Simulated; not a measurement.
# BeZn3Se4: a bulk modulus from differences

It was reached by relaxing an invented guess, and it needn't be the stable form of this composition.

All numbers below come from DFT PBE, scalar-relativistic, plane waves, PAW. Plane waves to 420 eV, an 8×8×8 mesh through Γ for the 8-atom cell and 0.02 eV Gaussian smearing; no spin polarisation.

```cif
data_structure
_symmetry_space_group_name_H-M 'I-42m'
_symmetry_Int_Tables_number 121
_cell_length_a 5.5943
_cell_length_b 5.5943
_cell_length_c 11.1530
_cell_angle_alpha 90.000
_cell_angle_beta 90.000
_cell_angle_gamma 90.000
_cell_volume 349.05
loop_
_atom_site_label
_atom_site_type_symbol
_atom_site_symmetry_multiplicity
_atom_site_Wyckoff_symbol
_atom_site_fract_x
_atom_site_fract_y
_atom_site_fract_z
_atom_site_occupancy
Be1 Be 2 a 0.00000 0.00000 0.00000 1
Zn1 Zn 4 d 0.00000 0.50000 0.25000 1
Zn2 Zn 2 b 0.50000 0.50000 0.00000 1
Se1 Se 8 i 0.23293 0.76707 0.11797 1
```

The cell was set to several volumes, with shape and atoms relaxed at each where symmetry leaves them free. Pressure is positive in compression, and energies count from the lowest row.

```
row  V (Å³/atom)  P (GPa)  ΔE (meV/atom)  gap on mesh (eV)
  1       19.198    10.34           75.6              2.34
  2       19.852        ?              ?                 ?
  3       20.506     4.35           16.9              2.02
  4       21.161     2.02            4.1              1.88
  5       21.815     0.03            0.0              1.74
  6       22.470    -1.66            3.4              1.61
  7       23.124    -3.10           13.2              1.49
  8       23.997    -4.69           34.6              1.34
```

Question: Find B = −V·ΔP/ΔV from rows 4 and 6 and from rows 1 and 3, and from the two its slope B′ and its value B0 at zero pressure.

Answer: Rows 4 and 6 give −(21.161 + 22.470)/2 × (-1.66 − (2.02))/(22.470 − 21.161) = 61.3 GPa at a mean pressure of 0.18 GPa. Rows 1 and 3 give −(19.198 + 20.506)/2 × (4.35 − (10.34))/(20.506 − 19.198) = 90.9 GPa at a mean pressure of 7.34 GPa. So B′ = (90.9 − 61.3)/(7.34 − (0.18)) = 4.13 and B0 = 61.3 − 4.13 × (0.18) = 60.6 GPa. A third-order Birch–Murnaghan fit to all the energies gives B0 = 60.9 GPa and B′ = 4.4.

Question: Estimate the pressure and energy of row 2.

Answer: From row 5, V0 = 21.815 × (1 + (0.03)/60.6) = 21.826 Å³/atom. Murnaghan's form P = (B0/B′)·[(V0/V)^B′ − 1] gives (60.6/4.13) × [(21.826/19.852)^4.13 − 1] = 7.03 GPa; the computed pressure is 7.10 GPa, so the estimate is off by -0.07 GPa. The work of compression from row 3, with the mean of the two pressures, gives ΔE = 16.9 + (7.03 + 4.35)/2 × (20.506 − 19.852)/160.2 × 1000 = 40.1 meV/atom (1 eV/Å³ = 160.2 GPa); the computed value is 40.2 meV/atom.

Question: Fit the gap against pressure through the other rows and estimate it at the computed pressure of row 2.

Answer: Over the 7 rows the mean pressure is 1.0414 GPa and the mean gap is 1.774 eV. The sums of products of deviations are S_xx = 156.7 and S_xy = 10.32, so the slope is 10.32/156.7 = 0.06586 (r = 0.99, rms misfit 0.04 eV). At 7.10 GPa the line gives 1.774 + (0.06586) × (7.10 − 1.0414) = 2.17 eV. The computed value is 2.18 eV, so the line is off by -0.01 eV, less than the largest miss among the fitted rows (0.06 eV).

Kohn–Sham gaps at this level usually fall short of measured ones. All volumes keep the k mesh of the relaxed cell. A later test with randomly moved atoms came back to the same energy, though modes that don't fit the test's cell weren't probed.

Wall-clock times with 8 atoms in the input, where recorded: PBE fixed-volume relaxation (7 runs), 3.5 to 5.4 min each; PBE cell relaxation, 4.7 min. They ran on one thread of AMD EPYC (Zen 3). Launch command: `dft run input.yaml --threads 1 --pin off --max-ram 2560MiB --backend cpu --events-out ev --progress --plain --runs-dir out`. The times give a sense of scale, and aren't a controlled comparison. The hosts were shared, and the program was a development build.
